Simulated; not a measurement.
# Notes on a calculation: AuSb₂ (CdI2-type structure)

Method: PBE, scalar-relativistic; no spin polarisation; PAW, 420 eV, Γ-centred 10×10×8 mesh, 0.05 eV Gaussian smearing. The datasets are the program's generated set soft_2.

This is a trial structure; measured cells of the compound in the Crystallography Open Database are in space groups Pa-3, Fm-3m.

Starting cell:

```
CELL_PARAMETERS angstrom
3.64433 0.00000 0.00000
-1.82217 3.15609 0.00000
0.00000 0.00000 5.87907
ATOMIC_POSITIONS crystal
Au 0.00000 0.00000 0.00000
Sb 0.33333 0.66667 0.25200
Sb 0.66667 0.33333 0.74800
```

The steps in volume:

```tsv
run	level	k-mesh	kind	V (Å³/atom)	P (GPa)	E − E(final) (meV/atom)	gap on the mesh (eV)
1	PBE	10×10×6	cell and atoms relaxed	25.52	0.0	4.0	metal
2	PBE	10×10×8	cell and atoms relaxed	25.59	0.0	0.0	metal
```

Cell and atoms are those of this level's equilibrium.

The final structure (symmetry read at 0.01 Å). It takes space group P-3m1 (No. 164, trigonal). Conventional cell: a = 4.188 Å, b = 4.188 Å, c = 5.052 Å, α = 90.00°, β = 90.00°, γ = 120.00°. Around Au (site symmetry -3m) lie 6 Sb at 2.82 Å. Sb (site symmetry 3m) has 3 Au at 2.82 Å and 3 Sb at 3.24 Å as nearest neighbours. (Neighbours are counted to 15 % beyond the shortest distance.)

```json
{"atom": "Au", "site": "1a", "symmetry": "-3m.", "x": "0.0000", "y": "0.0000", "z": "0.0000"}
{"atom": "Sb", "site": "2d", "symmetry": "3m.", "x": "0.3333", "y": "0.6667", "z": "0.2873"}
```

- At the final geometry the gap, band path included, is zero (metallic).
- Against the elements' standard states, run alike and uncorrected, the formation energy is -0.04 eV/atom.
- The runs in the table took roughly 2.7 core-minutes.

**Reading the result.**

With 49 valence electrons in the calculation's cell and no magnetic order, the bands, two electrons each, can't all be full or empty: band theory demands a metal.

No spin–orbit coupling, a notable omission for heavy elements. Spin polarisation wasn't tried.
